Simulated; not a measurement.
Input

```yaml
crystal:
  lattice:
    - [6.3229237639, 0.0, 0.0]
    - [-3.1614618819, 5.4758126057, 0.0]
    - [0.0, 0.0, 3.8856008759]
  atoms:
    - { symbol: La, position: [0.0, 1.0, 0.0] }
    - { symbol: La, position: [0.3333333333, 0.6666666667, 0.5] }
    - { symbol: La, position: [0.6666666667, 0.3333333333, 0.5] }
hamiltonian:
  xc: blyp
  pseudopotentials:
    kind: paw
    paw:
      La: "pseudopotentials/La.paw"
basis:
  ecutwfc: 420
  fft_grid_basis: typed
kpoints:
  mp_grid: { grid: [7, 7, 10], shift: [0, 0, 0] }
magnetization:
  spin_polarized: false
scf:
  occupations: { method: fermi_dirac, width: 0.1 }
  lower_state_search: "off"
output:
  stress: true
  write_density: true
  write_potential: true
  elf: true
  volumetric_format: npy
```

and its output:

```
Engine: dft, aarch64-unknown-linux-gnu
Pseudopotentials: kind: paw
Pseudopotential: La, paw, valence charge 11, recommended cutoff 420 eV (normal) 
Functional definition: BLYP
  parameter beta = 0.0042
  parameter a = 0.04918
  parameter b = 0.132
  parameter c = 0.2533
  parameter d = 0.349
  exchange = b88_x(beta = beta)
  correlation = lyp_c(a = a, b = b, c = c, d = d)
Crystal: 3 atoms, lattice volume = 134.532 Å³
Basis set: ecut = 420 eV, 2629 PW (Γ), exchange–correlation on 90×90×54 points (8 copies of the dense FFT grid, shifted against one another)
Bands: 21, of which v1, the nominal top of the filled ones, is band 17 counted from 1 (16 counted from 0)
Symmetry: 24 space group operations
Space group: P6/mmm (ITA 191), of the structure as read, at distance tolerance 5.1e-5 Å
k-points: 48 of 490
Non-local potential: La, projectors of the file, l = 0: 3, l = 1: 2, l = 2: 2, l = 3: 3
PAW form: soft (Blöchl's): semilocal exchange-correlation on the pseudo side does not see the compensation charge
PAW frozen core: La, regenerated for the run's functional, and the local potential with it (the file was generated under x = pbe(κ = 0.804, μ = 0.2195149727645171), c = pbe(β = 0.06672455060314922))
PAW one-centre angular grid: La, 590 points (default); XC on 64 Gauss nodes
Initial density: superposition of atomic densities (neutral atoms: chi_scale 0, normalization atom), corrected by the library's trained network
Initial wavefunctions: pseudopotential atomic-orbital guess
Functional: x = b88, c = lyp
SCF iter   1: F=—  HF=-18806.729892 eV  |F-HF|=—  |Δ(HF+E_count)|=         —  Δρ=3.99e-3  dr2=2.77e-2  ethr=1.77e-3  ⟨swp⟩=6.2  Hψ=11519  notcnv=0
automatic band count: the SCF goes on with 25 bands, as 21 were too few: the levels above may hold too much charge
SCF iter   2: F=—  HF=-18806.736548 eV  |F-HF|=—  |Δ(HF+E_count)|=   6.66e-3  Δρ=2.29e-3  dr2=8.22e-3  ethr=8.39e-5  ⟨swp⟩=3.5  Hψ=2983  notcnv=0
SCF iter   3: F=—  HF=-18806.745001 eV  |F-HF|=—  |Δ(HF+E_count)|=   8.45e-3  Δρ=8.34e-4  dr2=1.22e-3  ethr=2.49e-5  ⟨swp⟩=2.9  Hψ=2268  notcnv=0
SCF iter   4: F=—  HF=-18806.746454 eV  |F-HF|=—  |Δ(HF+E_count)|=   1.45e-3  Δρ=1.47e-4  dr2=3.40e-5  ethr=3.71e-6  ⟨swp⟩=2.1  Hψ=1971  notcnv=0
SCF iter   5: F=—  HF=-18806.746499 eV  |F-HF|=—  |Δ(HF+E_count)|=   4.48e-5  Δρ=6.31e-5  dr2=1.09e-5  ethr=1.03e-7  ⟨swp⟩=2.9  Hψ=2225  notcnv=0
SCF iter   6: F=—  HF=-18806.746504 eV  |F-HF|=—  |Δ(HF+E_count)|=   5.55e-6  Δρ=2.09e-5  dr2=7.82e-7  ethr=3.31e-8  ⟨swp⟩=2.0  Hψ=1670  notcnv=0
SCF iter   7: F=-18806.746506 eV  HF=-18806.746506 eV  |F-HF|=2.54e-9  |Δ(HF+E_count)|=   1.22e-6  Δρ=5.06e-6  dr2=5.17e-8  ethr=3.03e-10  ⟨swp⟩=14.5  Hψ=12150  notcnv=0
SCF 1 converged in 7 iterations: F = -18806.746506 eV  dr2 = 5.17e-8
  Residual-converged pass: ⟨swp⟩=1.0  Hψ=1394  notcnv=0  max |occ|·‖R‖ = 7.1e-9 eV (tolerance 1.0e-8 eV)  dr2=5.17e-8  dr2_onsite=3.12e-10  max |Δocc| = 6.4e-11
SCF converged after 7 iterations
Free energy (F): -18806.746506 eV
Harris-Foulkes:  -18806.746506 eV  (|F-HF|=2.54e-9)
Internal energy: -18806.540199 eV  (E = F + TS)
E sigma→0 (E₀):  -18806.643353 eV
Entropy (-TS):   -0.206306 eV (-68.769 meV/atom)
Fermi energy:    9.269762 eV
--- Per-component energies (eV) ---
  E_band       = -203.388593
  E_kinetic    = 570.489991
  E_local      = -1200.595722  (includes V_loc(G=0)·N_el)
  E_nonlocal   = 284.326196
  E_hartree    = 378.726551
  E_xc         = -404.998457
  E_vxc        = -426.666787  (∫ρ·V_xc dr)
  E_paw        = -16313.700361  (= ΣΔE_a)
  E_vpaw       = -188.399574  (= ΣTr[D̂ρ^β])
  E_aug_tail   = -0.000000  (compensation charges beyond the density's cutoff)
  E_ewald      = -2121.051947
  E_core_change = 0.263549  (= ΣΔE_core)
  E_smearing   = -0.206306  (= −TS)
  E_closure    = 0.000000  (closes the sum)
  Σ components = -18806.746506   (vs F -18806.746506, Δ=0.00e0)
--- Stress (GPa, compression-positive) ---
       -2.533818      -0.000000      -0.000000
       -0.000000      -2.533818      -0.000000
       -0.000000      -0.000000      -2.264596
  P = ⅓ Tr σ = -2.4441 GPa (-24.441 kbar)
--- Band table (eV; the first three rows and the last of 48) ---
  k-point 0: bands = ["-24.0197", "-23.9372", "-23.8648", "-7.8700", "-7.8700", "-7.7026", "-7.7026", "-7.4327", "-7.2441", "-7.2386", "-7.1836", "-7.1836", "6.2025", "8.2070", "9.5151", "9.6564", "9.6564", "9.6859", "9.6859", "10.0934", "10.3667", "10.4679", "10.4679", "10.5789", "10.5789"]
  k-point 1: bands = ["-24.0140", "-23.9353", "-23.8611", "-7.8635", "-7.8635", "-7.6895", "-7.6895", "-7.4815", "-7.3012", "-7.2873", "-7.1870", "-7.1870", "6.3659", "8.4055", "9.4551", "9.4551", "9.5333", "9.5333", "9.7352", "10.1559", "10.3770", "10.4737", "10.4737", "10.5184", "10.5184"]
  k-point 2: bands = ["-23.9986", "-23.9305", "-23.8513", "-7.8462", "-7.8462", "-7.6536", "-7.6536", "-7.6058", "-7.4476", "-7.4121", "-7.1974", "-7.1974", "6.8118", "8.9148", "8.9850", "8.9850", "9.2373", "9.2373", "10.2288", "10.2845", "10.4057", "10.4189", "10.4189", "10.4971", "10.4971"]
  k-point 47: bands = ["-23.9271", "-23.8992", "-23.8764", "-8.0272", "-7.8992", "-7.8415", "-7.6633", "-7.5887", "-7.4974", "-7.4712", "-7.4519", "-7.1609", "7.8187", "8.4973", "8.9442", "9.0485", "9.2621", "9.2945", "9.6582", "9.9306", "10.1810", "10.2066", "10.3480", "10.4764", "10.5729"]
```

The BLYP equation of state behind this (3 atoms in its input) took 9.6 s (wall time) on 2 threads (processor not recorded). The program was a development build.
